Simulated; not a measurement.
Computed with DFT PBE, scalar-relativistic, plane waves, PAW. Cutoff 420 eV, Γ-centred meshes of about 0.25 Å⁻¹ or finer for metals and 0.3 Å⁻¹ for insulators (2π included), Gaussian smearing. No spin polarisation.

Temperature and zero-point effects are left out.

Two forms of Al₃Si₂F were relaxed alike.

1. Space group R-3m (No. 166), trigonal, a = 4.105 Å, c = 23.647 Å. Al on a site of symmetry -3m is surrounded by 6 Si at 2.68 Å and 6 Al at 3.16 Å; around Al on a site of symmetry 3m lie 1 F at 1.85 Å, 3 Si at 2.51 Å and 3 Al at 3.16 Å; around Si lie 3 Al at 2.51 Å and 3 Al at 2.68 Å; F has 2 Al at 1.85 Å.

2. Space group Cmcm (No. 63), orthorhombic, a = 13.302 Å, b = 5.961 Å, c = 5.639 Å. Al on a site of symmetry 2 is surrounded by 4 Si at 2.53–2.55 Å, 2 Al at 2.82 Å and 2 Al at 3.02 Å; Al on a site of symmetry 2/m is surrounded by 2 F at 1.88 Å and 4 Si at 2.66 Å; Si has 6 Al at 2.53–2.66 Å; around F lie 2 Al at 1.88 Å.

Question: Which would you expect to be lower, and how large is the difference?

Answer: Cell 2 is lower, by 35 meV/atom. Cell 1 has space group R-3m (No. 166), 19.2 Å³/atom and no gap on its mesh; cell 2 has space group Cmcm (No. 63), 18.6 Å³/atom and no gap. Both come from trial cells of a structure search.

The zero gap of R-3m, Cmcm may come from the functional, which often closes small gaps. Trial moments fell under 0.15 μB along the way in R-3m and Cmcm; another start might hold them. With atoms moved at random, cell 1 (by 40 meV/atom) fell into a lower structure. Cell 2 had no clear such test and can be a saddle point.

Wall time of the runs with 6 to 12 atoms in the input, where recorded: PBE single point (4 runs), 5.5 to 18 s each; PBE cell relaxation (2 runs), 35 s to 2.7 min each. They ran on one thread of AMD EPYC 9R45 (Zen 5). Launch command: `dft run input.yaml --threads 1 --pin off --max-ram 2560MiB --backend cpu --events-out ev --progress --plain --runs-dir out`. Each time covers all that its run computed. The hosts were shared with other jobs. The program was a development build.
